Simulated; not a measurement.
**Energy, volume and coordination in SiC₄**

Level of theory: DFT PBE, scalar-relativistic, plane waves, PAW. Settings: cutoff 420 eV, Γ-centred meshes spaced at most about 0.3 Å⁻¹, and about 0.25 Å⁻¹ or finer for metals (2π included), Gaussian smearing. No spin polarisation.

These are static total energies at zero pressure. Rows are sorted by volume; energies count from the lowest form computed. Coordination counts C atoms around Si (those within 1.25 times the shortest such distance or 1.15 times the sum of covalent radii; a plus sign parts nearer from farther groups; the shortest distance is added where it is long for a bond). The table shows 5 of 10 forms computed.

```csv
row,form,source,atoms,coordination,V (Å³/atom),gap on mesh (eV),ΔE (meV/atom)
1,P-3m1,invented,5,Si 6,7.4,0,552
2,P-1,invented,10,Si 4+1,11.4,0.35,?
3,C2/m,invented,5,Si 4+2,13.2,0,783
4,P-3m1,invented,10,Si 26 from 4.5 Å,14.1,0,0
5,P6_3/mmc,invented,10,Si 26 from 4.5 Å,14.1,0,0
```

The cell of row 2:

```
Si C
1.0
     4.08765    0.00000    0.00000
    -1.92683    3.87782    0.00000
    -0.44474   -1.22904    7.22202
Si C
2 8
Direct
  0.45994 0.22103 0.75934
  0.54006 0.77897 0.24066
  0.89893 0.38606 0.92261
  0.45789 0.44771 0.40664
  0.54211 0.55229 0.59335
  0.10107 0.61394 0.07739
  0.65023 0.90055 0.69398
  0.02222 0.86710 0.19478
  0.97778 0.13290 0.80522
  0.34977 0.09945 0.30601
```

Question: Estimate the missing energy, and say where the row ranks.

Answer: 0.39 eV/atom, which puts it above row 4 and below row 1. Counting C atoms around Si, row 2 has Si 4+1 and the lowest form (row 5) has Si 26 from 4.5 Å. Row 2 holds C–C chains (shortest 1.35 Å); the lowest form (row 5) holds Si–Si nets (shortest 2.47 Å) and C–C nets (shortest 1.43 Å).

An observed structure of this formula, if there is one, may be missing.

Weakly bound directions are ill-defined at this level, which has no dispersion term (P6_3/mmc, P-3m1 at 14.1 Å³/atom, C2/m), and this can change margins and order among such cells. Kohn–Sham gaps at this level usually fall short of measured ones. Cells relaxed within their symmetry can be saddle points. Some types were kept out of the candidates beforehand, so the set may lack a known form.
